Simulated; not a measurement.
The guess for Mg₃Se₄ was proposed by analogy with related compounds (P-3m1, No. 164). Its size is a guess.

```yaml
crystal:
  lattice:
    - [4.00000, 0.00000, 0.00000]
    - [-2.00000, 3.46410, 0.00000]
    - [0.00000, 0.00000, 11.27000]
  atoms:
    - { symbol: Mg, position: [0.00000, 0.00000, 0.00000] }
    - { symbol: Mg, position: [0.66667, 0.33333, 0.73800] }
    - { symbol: Mg, position: [0.33333, 0.66667, 0.26200] }
    - { symbol: Se, position: [0.33333, 0.66667, 0.87500] }
    - { symbol: Se, position: [0.66667, 0.33333, 0.12500] }
    - { symbol: Se, position: [0.00000, 0.00000, 0.39300] }
    - { symbol: Se, position: [0.00000, 0.00000, 0.60700] }
```

Theory: DFT PBE, scalar-relativistic, plane waves, PAW. Cutoff 420 eV, Gaussian smearing, Γ-centred meshes. Cell and atoms relax first on a coarse mesh, the cell is then made exact in the group found at 0.06 to 0.08 Å, and last on a converged mesh; the steps can't lower the symmetry of their start. No spin polarisation.

A guess keeps its type if space group and coordination stay and the shape of the cell changes little (axis ratios within about 15 %, angles within 6°); the volume may change.

Question: Does this structure survive the relaxation?

Answer: It keeps its type. The symmetry stays P-3m1 (No. 164). The volume per atom grows by 1.7 %, from 22.3 to 22.7 Å³. The shortest distance goes from 2.41 Å (Se–Se) to 2.40 Å (Se–Se). The ratio c/a of the conventional cell changes by a factor of 0.99. Counting neighbours within 15 % of an atom's shortest distance, the start has Mg 6, Se 4/6 and the end Mg 6, Se 4/6.

The zero of energy is the elements' standard structures at the same level; no fitted shifts are applied.

Question: At what energy does it end?

Answer: −1.002 eV/atom. It lies below the elements, which doesn't yet make it stable against other compounds or structures.

The last run used a 12×12×4 mesh (in the run's order of axes) for its 7-atom cell and Gaussian smearing of 0.02 eV. The reference form of Se is held partly by dispersion forces, which this level lacks. A later test with randomly moved atoms came back to the same energy, though modes that don't fit the test's cell weren't probed.

In counts of neighbours, a slash parts the counts of unlike sites.

Of two of the runs behind this (PBE cell relaxation; inputs of 7 atoms), the shorter took 22 s of wall time and the longer 2.2 min, on one thread of Arm Neoverse V2. Launch command: `dft run input.yaml --threads 1 --pin off --max-ram 2560MiB --backend cpu --events-out ev --progress --plain --runs-dir out`. The hosts were shared, so the times are rough. The program was a development build.
